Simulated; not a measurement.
# La chain started as a zigzag, moments started antiparallel: period, moment and channels by functional, part 3 of 5

Aim: how far do the period, the moment and the conductance of the La chain started as a zigzag, moments started antiparallel depend on the functional, the datasets and spin-orbit coupling, and at what cost?

DFT PBE, plane waves, PAW; relaxation of a chain's period (the session's first sound run).

So far, conductance of the lead as this run defines it (G₀): step 3 (the perfect wire, level PBE, k-mesh 1×1×14) 4.00.

**4. Relaxation of atoms and period**

This step: DFT r2SCAN, plane waves, PAW; relaxation of a chain's period.

The relaxation is repeated under another functional. r2SCAN also reads the kinetic-energy density; it often gives larger moments and wider gaps than PBE, at a higher cost.

File input.yaml:

```yaml
crystal:
  lattice:
    - [9.0, 0.0, 0.0]
    - [0.0, 7.5, 0.0]
    - [0.0, 0.0, 6.9452657654]
  atoms:
    - { symbol: La, position: [0.397420464, 0.5, 0.0], spin: 1.0 }
    - { symbol: La, position: [0.602579536, 0.5, 0.5], spin: -1.0 }
magnetization:
  spin_polarized: true
kpoints:
  mp_grid: { grid: [1, 1, 12] }
scf:
  occupations: { method: fermi_dirac, width: 0.05 }
hamiltonian:
  xc: r2scan
relax:
  cell: { fix: [a, b, alpha, beta, gamma] }
  max_steps: 60
```

Run with:

```
$ dft run input.yaml --threads 4 --pin off --max-ram 8192MiB --backend cpu --events-out ev --progress --plain --runs-dir out
```

Numbers of over 12 decimals in the logs are rounded to 6 here.

Log:

```text
Engine: dft, x86_64-unknown-linux-gnu
Pseudopotentials: kind: paw
Pseudopotential: La, paw, valence charge 11, recommended cutoff 500 eV (meta_gga), La.paw
Functional definition: r2SCAN
  parameter k0 = 0.174
  parameter k1 = 0.065
  parameter a1 = 4.9479
  exchange = r2scan_x(k0 = k0, k1 = k1, a1 = a1)
  correlation = r2scan_c
Crystal: 2 atoms, lattice volume = 468.805 Å³
Basis set: ecut = 500 eV, 11939 PW (Γ), exchange–correlation on 288×240×216 points (64 copies of the dense FFT grid, shifted against one another)
Bands: 16, of which v1, the nominal top of the filled ones, is band 11 counted from 1 (10 counted from 0)
Symmetry: 4 space group operations
Space group: Pmm2 (ITA 25), of the structure as read, at distance tolerance 7.8e-5 Å
Magnetic group: BNS 51.293 (UNI 391), of the structure as read, at distance tolerance 7.8e-5 Å
k-points: 7 of 12
Non-local potential: La, projectors of the file, l = 0: 3, l = 1: 2, l = 2: 2, l = 3: 3
PAW form: soft (Blöchl's): semilocal exchange-correlation on the pseudo side does not see the compensation charge
PAW frozen core: La, regenerated for the run's functional (the file was generated under x = pbe(κ = 0.804, μ = 0.219515), c = pbe(β = 0.066725))
PAW one-centre angular grid: La, 974 points (default); XC on 160 Gauss nodes
Initial density: superposition of atomic densities (neutral atoms: chi_scale 0, normalization atom)
Starting moments: Σ|m| = 2 μB on 2 of 2 sites
Starting magnetic order: antiferromagnet; an inversion exchanges its spin sublattices: spin-degenerate at every k-point
Initial wavefunctions: pseudopotential atomic-orbital guess
Functional: x = r2scan, c = r2scan; τ floored in thin density (d = 2e-4 eV/Å³)
SCF iter   1: F=—  HF=-12523.236336 eV  |F-HF|=—  |Δ(HF+E_count)|=         —  Δρ=8.11e-3 (↑8.10e-3 ↓8.11e-3)  dr2=3.13e0  dr2_τ=6.16e-3  dr2_m=6.70e-2  M=-0.002 μB ∫|m|=1.167 μB  β_m=0.30  ethr=3.10e-3  ⟨swp⟩=8.1  Hψ=1262  notcnv=0
Mixer restart at iter 1: flushing history
preconditioner: auto → LDOS  [metal: Δε(μ)=0.022 eV  Ē_g=0.954 eV  σ=0.050 eV  W_gap=0.11  n_scr=32 (ndim 8)  ℏωp=4.2 eV  f_vac=0.388  D(μ)=18.37/eV (n_scr^D=140)]
spin=Collinear: LDOS preconditioning applied to the charge; magnetization (m = ρ↑ − ρ↓) channel mixes plain (no charge-response kernel on spin).
SCF iter   2: F=—  HF=-12522.955694 eV  |F-HF|=—  |Δ(HF+E_count)|=   2.81e-1  Δρ=5.77e-3 (↑5.77e-3 ↓5.77e-3)  dr2=1.70e0  dr2_τ=2.20e-3  dr2_m=3.79e-2  M=-0.002 μB ∫|m|=1.218 μB  β_m=0.30  ethr=3.10e-3  ⟨swp⟩=2.7  Hψ=464  notcnv=0  κ⁻¹=1.0e0(r=1)
[...]
max |Σ_I F_I| component: 3.38e-5 eV/Å
--- Stress (GPa, compression-positive) ---
       -0.381301       0.000000       0.000000
        0.000000      -0.703026       0.000000
        0.000000       0.000000      -0.417943
  P = ⅓ Tr σ = -0.5008 GPa (-5.008 kbar)
--- Band table (eV; the first three rows and the last of 14) ---
  k-point 0 ↑: bands = [... 7 lower, -16.4397, -0.7537, 0.5193, 0.5295, 0.9031, 1.2167, 1.2701, 1.2747, ... 16 higher]
  k-point 1 ↑: bands = [... 7 lower, -16.4626, -0.7120, 0.5210, 0.5425, 0.7805, 1.1185, 1.2515, 1.3722, ... 16 higher]
  k-point 2 ↑: bands = [... 7 lower, -16.5299, -0.5945, 0.5106, 0.5420, 0.5876, 0.9444, 1.3098, 1.4102, ... 16 higher]
  k-point 6 ↓: bands = [... 7 lower, -17.8035, -1.9322, -1.7543, -1.1093, -1.0084, -0.2619, -0.0745, 0.5379, ... 16 higher]
Step cancelled. What follows is not a result of the run: it is the report of the last solve that finished, which converged after 50 SCF iterations.
Magnetization: -4.0296 μB (8.9852 up, 13.0148 down)
Absolute magnetization: 4.1616 μB (∫|ρ↑−ρ↓|, with the PAW one-centre terms)
Spin contamination: 0.1147 ħ² per cell (⟨S²⟩ above its minimum at these occupations)
Per-site moments (μB) at R_I (Å): [(-0.892181, 1.271669), (-0.865333, 1.271669)]
Free energy (F): -12525.052947 eV
Harris-Foulkes:  -12525.052997 eV  (|F-HF|=4.93e-5)
Internal energy: -12525.029518 eV  (E = F + TS)
E sigma→0 (E₀):  -12525.041232 eV
Entropy (-TS):   -0.023429 eV (-11.715 meV/atom)
Fermi energy:    -0.177178 eV
--- Per-component energies (eV) ---
  E_band       = -363.479783
  E_kinetic    = 384.245461
  E_local      = -2371.071692  (includes V_loc(G=0)·N_el)
  E_nonlocal   = 190.470214
  E_hartree    = 929.242315
  E_xc         = -259.787856
  E_vxc        = -317.109973  (∫ρ·V_xc dr)
  E_paw        = -10876.796509  (= ΣΔE_a)
  E_vpaw       = -126.780686  (= ΣTr[D̂ρ^β])
  E_aug_tail   = 0.000000  (compensation charges beyond the density's cutoff)
  E_vtau       = 18.283681  (kinetic-family band-sum trace: ∫τ·v_τ [+ j·A + Jᵃ·Aᵃ] dr)
  E_ewald      = -521.468476
  E_core_change = 0.137025  (= ΣΔE_core)
  E_smearing   = -0.023429  (= −TS)
  E_closure    = 0.000000  (closes the sum)
  Σ components = -12525.052947   (vs F -12525.052947, Δ=0.00e0)
--- Forces (eV/Å), atoms counted from 1 ---
  atom   1  La    -0.04991233     0.00000000     0.00000000
  atom   2  La     0.04987856     0.00000000     0.00000000
  max |Σ_I F_I| component: 3.38e-5 eV/Å
--- Stress (GPa, compression-positive) ---
       -0.381301       0.000000       0.000000
        0.000000      -0.703026       0.000000
        0.000000       0.000000      -0.417943
  P = ⅓ Tr σ = -0.5008 GPa (-5.008 kbar)
--- Band table (eV; the first three rows and the last of 14) ---
  k-point 0 ↑: bands = [... 7 lower, -16.4397, -0.7537, 0.5193, 0.5295, 0.9031, 1.2167, 1.2701, 1.2747, ... 16 higher]
  k-point 1 ↑: bands = [... 7 lower, -16.4626, -0.7120, 0.5210, 0.5425, 0.7805, 1.1185, 1.2515, 1.3722, ... 16 higher]
  k-point 2 ↑: bands = [... 7 lower, -16.5299, -0.5945, 0.5106, 0.5420, 0.5876, 0.9444, 1.3098, 1.4102, ... 16 higher]
  k-point 6 ↓: bands = [... 7 lower, -17.8035, -1.9322, -1.7543, -1.1093, -1.0084, -0.2619, -0.0745, 0.5379, ... 16 higher]
End of that report.
Error: SIGTERM received: cancelled by the caller after 6 completed ionic steps
[key lines of the parts left out:]
SCF converged after 50 iterations
```

Run time: 10 min. Hardware: 4 threads of Intel Xeon Platinum 8375C at 2.90GHz (Ice Lake), shared host; peak memory 1.8 GiB.

The run was cut off at its time limit.

The program's message: “Error: SIGTERM received: cancelled by the caller after 6 completed ionic steps”

**5. The relaxed wire**

This step: DFT LDA, plane waves, PAW; relaxation of a chain's period.

The relaxation is repeated under another functional. LDA has no gradient terms and tends to overbind, so it marks the short end of the likely bond lengths.

input.yaml, as its differences from that of step 4:

```diff
@@ -15,3 +15,3 @@
 hamiltonian:
-  xc: r2scan
+  xc: lda
 relax:
```

Log:

```text
[...]
Crystal: 2 atoms, lattice volume = 468.805 Å³
Basis set: ecut = 420 eV, 9177 PW (Γ)
Bands: 16, of which v1, the nominal top of the filled ones, is band 11 counted from 1 (10 counted from 0)
Symmetry: 4 space group operations
[...]
k-points: 7 of 12
[...]
Starting moments: Σ|m| = 2 μB on 2 of 2 sites
[...]
0.000000      -0.617281       0.000000
        0.000000       0.000000      -0.002582
  P = ⅓ Tr σ = -0.2830 GPa (-2.830 kbar)
--- Relaxed structure (12 steps of the walk, 12 accepted, 1 SCFs on fresh bases) ---
[...]
cell:  # Å, volume = 362.7636 Å³
    - [9.0, 0.0, 0.0]
    - [0.0, 7.5, 0.0]
    - [0.0, 0.0, 5.374275]
  atoms:
    - { symbol: La, position: [0.460347, 0.5, 0.0] }
    - { symbol: La, position: [0.539653, 0.5, 0.5] }
[key lines of the parts left out:]
SCF converged after 7 iterations
Magnetization: 0.0000 μB (11.0000 up, 11.0000 down)
Free energy (F): -12147.360660 eV
Fermi energy:    -0.366202 eV
```

It took 3 min on 4 threads; peak memory 0.84 GiB.

Relaxation path:

| step | energy less that of the first step (eV) | largest force component (eV/Å) | pressure (GPa) | volume (Å³) |
| --- | --- | --- | --- | --- |
| 1 | 0.0000 | 0.7588 | -1.12 | 468.81 |
| 2 | -0.3265 | 0.6727 | -1.06 | 455.88 |
| 3 | -0.7412 | 0.4010 | -0.90 | 438.34 |
| 4 | -1.2295 | 0.7109 | -1.11 | 415.89 |
| 5 | -1.6692 | 0.2881 | -0.74 | 395.76 |
| 6 | -1.7377 | 0.2213 | -0.02 | 372.98 |
| 7 | -1.7621 | 0.0219 | -0.36 | 379.98 |
| 8 | -1.7719 | 0.1120 | -0.38 | 376.69 |
| 9 | -1.7923 | 0.1828 | -0.48 | 370.12 |
| 10 | -1.8061 | 0.0401 | -0.35 | 365.32 |
| 11 | -1.8073 | 0.0318 | -0.27 | 361.75 |
| 12 | -1.8076 | 0.0017 | -0.28 | 362.76 |
| 13* | -1.8073 | 0.0018 | -0.28 | 362.76 |

Relaxation steps marked * repeat the geometry before them on a plane-wave basis chosen anew for their cell, so energy and pressure can jump there.

Forces are held to the 4 operations that the run works with; a distortion that breaks them can't arise in this run.

```
cell as run  before  after   change
      c (Å)   6.945  5.374  -22.6 %
```

The atoms that moved most (Å, along periodic axes as changes of fractional coordinates times the final cell, across vacuum about the mean position):

| atom | dx | dy | dz | length |
| --- | --- | --- | --- | --- |
| La1 | 0.566 | 0.000 | 0.000 | 0.566 |
| La2 | -0.566 | 0.000 | 0.000 | 0.566 |

The relaxed structure:

```xyz
2
Lattice="9.0000 0.0000 0.0000 0.0000 7.5000 0.0000 0.0000 0.0000 5.3743" Properties=species:S:1:pos:R:3
La    4.1431    3.7500    0.0000
La    4.8569    3.7500    2.6871
```

The cell's length comes to 5.374 Å, -7.1 % against the first run, with no moment. That is -23 % against the start, more than a small adjustment.

**6. The wire at its relaxed period, level LDA, k-mesh 1×1×15**

This step: DFT LDA, plane waves, PAW; channels and complex bands of a perfect chain.

The channels are counted again under LDA, at the period that it gave.

File input.yaml:

```yaml
crystal:
  lattice:
    - [9.0, 0.0, 0.0]
    - [0.0, 7.5, 0.0]
    - [0.0, 0.0, 5.3742749901]
  atoms:
    - { symbol: La, position: [0.460346704, 0.5, 0.0] }
    - { symbol: La, position: [0.539653296, 0.5, 0.5] }
kpoints:
  mp_grid: { grid: [1, 1, 15] }
  band_path: { path: ["Γ", Z], npoints: 60 }
scf:
  occupations: { method: fermi_dirac, width: 0.05 }
hamiltonian:
  xc: lda
output:
  transmission:
    e_range: [-2, 2]
    de: 0.035
    kmesh: [1, 1]
    reduced_basis: true
    leads: [[0, 0]]
  dos: { projected: true, e_range: [-6, 4] }
```

Log:

```text
[...]
Crystal: 2 atoms, lattice volume = 362.764 Å³
Basis set: ecut = 420 eV, 7107 PW (Γ)
Bands: 15, of which v1, the nominal top of the filled ones, is band 11 counted from 1 (10 counted from 0)
Symmetry: 8 space group operations
[...]
k-points: 8 of 15
[...]
k-point 7: bands = [... 7 lower, -16.1803, -1.0481, -0.8472, -0.3230, -0.0920, 0.0013, 0.2376, 0.7487]
--- Transmission ---
  basis      : 595 plane waves across, 7 finite elements along
  points     : 1, standing for a mesh of 1 x 1
[...]
crystal 0  : La2, at the sites [0, 0], period 5.3743 Å: whole cells are its period
[...]
filled         : 4.2 meV under the level at which it is neutral
    channels       : 3.000000e0 a spin
[...]
[key lines of the parts left out:]
SCF converged after 8 iterations
Free energy (F): -12147.359789 eV
Fermi energy:    -0.357334 eV
```

It took 62 s on 4 threads; peak memory 0.85 GiB; 3 min of CPU time.

At the computed energy nearest the Fermi level there are 3 channels a spin, and the thermal average gives 3.15 G₀.

**7. Relaxing the period**

This step: DFT PBEsol, plane waves, PAW; relaxation of a chain's period.

The relaxation is repeated under another functional. PBEsol weakens PBE's gradient terms and usually lands between LDA and PBE.

File input.yaml:

```yaml
crystal:
  lattice:
    - [9.0, 0.0, 0.0]
    - [0.0, 7.5, 0.0]
    - [0.0, 0.0, 6.9452657654]
  atoms:
    - { symbol: La, position: [0.397420464, 0.5, 0.0], spin: 1.0 }
    - { symbol: La, position: [0.602579536, 0.5, 0.5], spin: -1.0 }
magnetization:
  spin_polarized: true
kpoints:
  mp_grid: { grid: [1, 1, 12] }
scf:
  occupations: { method: fermi_dirac, width: 0.05 }
hamiltonian:
  xc: pbesol
relax:
  cell: { fix: [a, b, alpha, beta, gamma] }
  max_steps: 60
```

Log:

```text
[...]
Crystal: 2 atoms, lattice volume = 468.805 Å³
Basis set: ecut = 420 eV, 9177 PW (Γ), exchange–correlation on 128×108×96 points (8 copies of the dense FFT grid, shifted against one another)
Bands: 16, of which v1, the nominal top of the filled ones, is band 11 counted from 1 (10 counted from 0)
Symmetry: 4 space group operations
[...]
0.000000       0.000000      -0.009155
  P = ⅓ Tr σ = -0.2771 GPa (-2.771 kbar)
--- Relaxed structure (9 steps of the walk, 9 accepted, 1 SCFs on fresh bases) ---
[...]
cell:  # Å, volume = 368.9260 Å³
    - [9.0, 0.0, 0.0]
    - [0.0, 7.5, 0.0]
    - [0.0, 0.0, 5.465570]
  atoms:
    - { symbol: La, position: [0.460596, 0.5, 0.0] }
    - { symbol: La, position: [0.539404, 0.5, 0.500000] }
[key lines of the parts left out:]
SCF converged after 7 iterations
Magnetization: -0.0000 μB (11.0000 up, 11.0000 down)
Free energy (F): -12317.787046 eV
Fermi energy:    -0.257786 eV
```

Wall time 2.5 min (4 threads); peak memory 0.91 GiB.

Step by step:

```csv
step,energy less that of the first step (eV),largest force component (eV/Å),pressure (GPa),volume (Å³)
1,0.0000,0.7006,-1.11,468.81
2,-0.3077,0.6220,-1.04,453.94
3,-0.7578,0.4078,-0.83,432.38
4,-1.1266,0.5863,-0.93,409.32
5,-1.4112,0.1234,-0.56,394.87
6,-1.4312,0.2779,-0.07,373.47
7,-1.4648,0.0910,-0.33,375.42
8,-1.4689,0.1135,-0.34,369.90
9,-1.4717,0.0099,-0.28,368.93
10*,-1.4712,0.0097,-0.28,368.93
```

Relaxation steps marked * repeat the geometry before them on a plane-wave basis chosen anew for their cell, so energy and pressure can jump there.

The run keeps the 4 symmetry operations that it works with, so distortions that break them were not tested.

```
cell as run  before  after   change
      c (Å)   6.945  5.466  -21.3 %
```

The atoms that moved most (Å, along periodic axes as changes of fractional coordinates times the final cell, across vacuum about the mean position):

| atom | dx | dy | dz | length |
| --- | --- | --- | --- | --- |
| La1 | 0.569 | 0.000 | 0.000 | 0.569 |
| La2 | -0.569 | 0.000 | 0.000 | 0.569 |

The relaxed structure:

```cif
data_structure
_symmetry_space_group_name_H-M 'P 1'
_symmetry_Int_Tables_number 1
_cell_length_a 9.0000
_cell_length_b 7.5000
_cell_length_c 5.4656
_cell_angle_alpha 90.000
_cell_angle_beta 90.000
_cell_angle_gamma 90.000
_cell_volume 368.93
loop_
_atom_site_label
_atom_site_type_symbol
_atom_site_fract_x
_atom_site_fract_y
_atom_site_fract_z
_atom_site_occupancy
La1 La 0.46060 0.50000 0.00000 1
La2 La 0.53940 0.50000 0.50000 1
```

The cell's length comes to 5.466 Å, -5.5 % against the first run, with no moment. That is -21 % against the start, more than a small adjustment.

The cell shrank by 21.3 % in its periodic edges. From the first step to the last the energy fell by 1.471 eV, across changes of basis, and the largest move was 0.57 Å (La1 and 1 other atom alike).

**8. The wire at its relaxed period, level PBEsol, k-mesh 1×1×15**

This step: DFT PBEsol, plane waves, PAW; channels and complex bands of a perfect chain.

The channels are counted again under PBEsol, at the period that it gave.

File input.yaml:

```yaml
crystal:
  lattice:
    - [9.0, 0.0, 0.0]
    - [0.0, 7.5, 0.0]
    - [0.0, 0.0, 5.4655703561]
  atoms:
    - { symbol: La, position: [0.460596259, 0.5, 0.0] }
    - { symbol: La, position: [0.539403741, 0.5, 0.5] }
kpoints:
  mp_grid: { grid: [1, 1, 15] }
  band_path: { path: ["Γ", Z], npoints: 60 }
scf:
  occupations: { method: fermi_dirac, width: 0.05 }
hamiltonian:
  xc: pbesol
output:
  transmission:
    e_range: [-2, 2]
    de: 0.035
    kmesh: [1, 1]
    reduced_basis: true
    leads: [[0, 0]]
  dos: { projected: true, e_range: [-6, 4] }
```

Log:

```text
[...]
Crystal: 2 atoms, lattice volume = 368.926 Å³
Basis set: ecut = 420 eV, 7257 PW (Γ)
Bands: 15, of which v1, the nominal top of the filled ones, is band 11 counted from 1 (10 counted from 0)
Symmetry: 8 space group operations
[...]
k-points: 8 of 15
[...]
k-point 7: bands = [... 7 lower, -16.2101, -0.8875, -0.6922, -0.2026, 0.0250, 0.1188, 0.3622, 0.8703]
--- Transmission ---
  basis      : 595 plane waves across, 7 finite elements along
  points     : 1, standing for a mesh of 1 x 1
[...]
crystal 0  : La2, at the sites [0, 0], period 5.4656 Å: whole cells are its period
[...]
filled         : 2.4 meV over the level at which it is neutral
    channels       : 4.000000e0 a spin
[...]
[key lines of the parts left out:]
SCF converged after 8 iterations
Free energy (F): -12317.786191 eV
Fermi energy:    -0.248435 eV
```

It took 64 s on 4 threads; peak memory 0.92 GiB; 3.3 min of CPU time.

Table of open channels of the lead, one spin by energy, zero at the Fermi level:

```csv
energy (eV),"open channels of the lead, one spin"
-0.985,0
-0.810,3
-0.600,4
-0.390,4
-0.215,3
-0.005,4
0.205,4
0.415,4
0.590,5
0.800,6
1.010,5
1.185,3
1.395,3
1.605,3
1.815,2
```

At the computed energy nearest the Fermi level there are 4 channels a spin, and the thermal average gives 3.73 G₀.

Between step 6 and this run (PBEsol and another cell) the value for the conductance of the lead as this run defines it moves from 3.15 G₀ to 3.73 G₀ (+18 %).

**9. Comparing the runs**

Times are for 4 threads of Intel Xeon Platinum 8375C at 2.90GHz (Ice Lake), shared host. The series side by side:

```csv
no.,level,conductance of the lead as this run defines it (G₀),time,memory (GiB)
1,PBE,4.000,95 s,0.88
2,LDA,3.148,62 s,0.85
3,PBEsol,3.728,64 s,0.92
```

The runs together. Open channels of the lead against energy, zero at the Fermi level:

```csv
energy (eV),PBE,LDA,PBEsol
-1.090,0,0,0
-0.985,0,1,0
-0.915,1,3,1
-0.810,2,4,3
-0.705,3,2,2
-0.600,3,2,4
-0.495,3,4,4
-0.390,3,4,4
-0.285,4,3,3
-0.215,4,3,3
-0.110,4,3,3
-0.005,4,3,4
0.100,4,4,4
0.205,4,4,4
0.310,4,4,4
0.415,5,4,4
0.485,5,4,4
0.590,6,6,5
0.695,6,6,6
0.800,6,6,6
0.905,6,6,6
1.010,5,5,5
1.115,3,4,4
1.185,3,3,3
1.290,1,3,3
1.395,3,3,3
1.500,1,2,2
1.605,1,3,3
1.710,2,1,1
1.815,2,2,2
1.885,2,2,2
```

[end of part 3 of 5]

[Logs are printed without paths, hosts, clocks, repeated set-up lines and the standing remarks that a program may print on its own settings, such as how far it seeks lower states.]

[Hosts, paths, dates, database ids (printed as entryN), source tags and the programs' standing remarks are cut or masked in the printed files.]
